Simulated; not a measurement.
**Choice of functional: CoO**

```yaml
crystal:
  lattice:
    - [0.00000, 2.24956, 2.24956]
    - [2.24956, 0.00000, 2.24956]
    - [2.24956, 2.24956, 0.00000]
  atoms:
    - { symbol: Co, position: [0.00000, 0.00000, 0.00000] }
    - { symbol: O, position: [0.25000, 0.25000, 0.25000] }
```

Atoms are numbered in the order listed.

The cell was built from the zincblende type and relaxed in the same program, and has space group F-43m; it needn't be a known or the stable phase.

Semilocal functionals without U often leave such compounds metallic or with too small a gap, and the real magnetic order may differ.

Other magnetic orders may lie lower; this is the state that the run reached.

One fixed cell is solved with several functionals by LAPW (all electrons), scalar-relativistically. A positive pressure means that the functional wants a larger cell.

Sampling and basis: a Γ-centred 13×13×13 k mesh, Fermi–Dirac smearing of 0.05 eV, basis error target 0.5 meV/atom, spin-polarised from start moments Co1 2 μB.

Gaps under 0.4 eV may close at points that the mesh misses.

```tsv
setting	P (GPa)	gap over the k mesh and a high-symmetry path (eV)	spin moment on Co1 (μB)	lowest spin-up level at Γ above −25 eV, from the valence-band top or, without a gap, the Fermi level (eV)
PBE	0.21	none	2.35	-20.07
LDA	-15.67	none	2.25	-19.85
PBEsol	-7.81	none	2.37	-20.05
r²SCAN	4.72	0.22	2.57	-20.98
```

Run times: 4 timed runs behind this (inputs of 2 atoms) took 74 s to 2.3 min of wall time each, on one thread (processor not recorded). Launch command of the longest: `dft run input.yaml --threads 1 --pin off --max-ram 3072MiB --backend cpu --events-out ev --progress --plain --runs-dir out`. The program was a development build.
